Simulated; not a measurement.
# Property card for Si₄IrPt₂

These are results of DFT PBE, scalar-relativistic, plane waves, PAW, not measurements.

Settings: cutoff 420 eV, Γ-centred mesh 10×10×6 on the computed 7-atom cell, Gaussian smearing of 0.10 eV; no spin polarisation.

The structure is relaxed at this level of theory with its symmetry kept, and needn't be the ground state of this composition.

```yaml
crystal:
  lattice:
    - [5.95940, -1.82429, -0.03058]
    - [5.95940, 1.82429, -0.03058]
    - [-0.38661, 0.00000, 5.14706]
  atoms:
    - { symbol: Si, position: [0.18033, 0.18033, 0.81863] }
    - { symbol: Si, position: [0.81967, 0.81967, 0.18137] }
    - { symbol: Si, position: [0.45502, 0.45502, 0.69538] }
    - { symbol: Si, position: [0.54498, 0.54498, 0.30462] }
    - { symbol: Ir, position: [0.00000, 0.00000, 0.00000] }
    - { symbol: Pt, position: [0.19688, 0.19688, 0.32156] }
    - { symbol: Pt, position: [0.80312, 0.80312, 0.67844] }
```

- Space group: C2/m (No. 12)
- Volume per atom: 15.98 Å³
- Formation energy from the elements' standard states (uncorrected): -0.490 eV/atom
- Kohn–Sham band gap: none (metal)
- Density of states at the Fermi level: 2.4 states/eV per cell
- Orbital (Löwdin) character within 0.5 eV of the Fermi level: Si 3p 51 %, Pt 5d 19 %, Ir 5d 15 %, Si 3s 7 %, unprojected 5 %
- Bulk modulus: 170 GPa
- Its pressure derivative: 4.9
- Bader charge by site (e): Si (2 in the cell) 0.93, Si (2 in the cell) 0.76, Ir (1 in the cell) -1.33, Pt (2 in the cell) -1.02

Spin-orbit coupling is left out, which matters for the bands of heavy elements.

The cell was found from a proposed guess, not taken from experiment. Löwdin shares on free-atom orbitals overweight diffuse shells.

Wall-clock times with 7 atoms in the input, where recorded: PBE cell relaxation (2 runs), 74 s to 3.2 min each; PBE single point, 2.8 min. They ran on one thread of Intel Xeon Platinum 8488C (Sapphire Rapids). Launch command: `dft run input.yaml --threads 1 --pin off --max-ram 2560MiB --backend cpu --events-out ev --progress --plain --runs-dir out`. This isn't a like-for-like benchmark. The hosts were shared, so the times are rough. The program was a development build.
